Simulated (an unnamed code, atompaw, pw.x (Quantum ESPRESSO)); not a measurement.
What a changed setting does to a pw.x run (bcc W)

Potential: PAW, atompaw 4.2.0.5, LDA (PW92); core [Kr] 4d10 4f14, reference 5s2 5p6 5d5 6s1 6p0; waves: 5s (bound): rc 1.30 bohr; 6s (bound): rc 2.18 bohr; 5p (bound): rc 1.75 bohr; 6p (bound, empty): rc 1.80 bohr; 5d (bound): rc 2.50 bohr; 5d channel at 1.7 Ry: rc 2.50 bohr; local part: bessel scheme, radius 2.30 bohr; core correction: smooth core density matched at 1.40 bohr; augmentation: sinc compensation charge, radius 2.35 bohr; PAW radius 2.50 bohr; waves and projectors: custom rrkj vanderbiltortho.

The reference run (k-mesh 15³, cutoffs 60/600 Ry, Fermi–Dirac 0.01 Ry, mixing_beta 0.4, conv_thr 1e-9, no spin) gives 1.37 GPa at 15.430 Å³/atom, where all-electron LAPW gives -0.34 GPa. This run, with its own iteration cap, changes ecutwfc to 5, a wrong or extreme entry chosen on purpose.

```
&control
  calculation='scf', prefix='x', pseudo_dir='./', outdir='./tmp', tstress=.true., disk_io='none'
/
&system
  ibrav=0, nat=1, ntyp=1, ecutwfc=5, ecutrho=600, nbnd=15,
  occupations='smearing', smearing='fd', degauss=0.01
/
&electrons
  conv_thr=1e-09, mixing_beta=0.4, electron_maxstep=70
/
ATOMIC_SPECIES
W 1.0 W.UPF
CELL_PARAMETERS angstrom
  -1.56832228 1.56832228 1.56832228
  1.56832228 -1.56832228 1.56832228
  1.56832228 1.56832228 -1.56832228
ATOMIC_POSITIONS crystal
W 0.0000 0.0000 0.0000
K_POINTS automatic
15 15 15 0 0 0
```

```bash
pw.x < W.scf.in > W.scf.out
```

Task: How does the run end?

Result: It stops with "memory_report: more bands than PWs!".

```
Message from routine setup:
     using ibrav=0 with symmetry is DISCOURAGED, use correct ibrav instead
     lattice parameter (alat)  =       5.1333  a.u.
     unit-cell volume          =     104.1268 (a.u.)^3
     number of electrons       =        14.00
     number of Kohn-Sham states=           15
     kinetic-energy cutoff     =       5.0000  Ry
     charge density cutoff     =     600.0000  Ry
     scf convergence threshold =      1.0E-09
     Exchange-correlation= SLA PW NOGX NOGC
     number of k points=   120  Fermi-Dirac smearing, width (Ry)=  0.0100
     Error in routine memory_report (1):
     more bands than PWs!
```

The run took about 0.7 s on one core of a shared host (Intel(R) Xeon(R) Platinum 8488C, 96 threads, 372 GiB, load 66).

Quantum ESPRESSO was version 7.5.
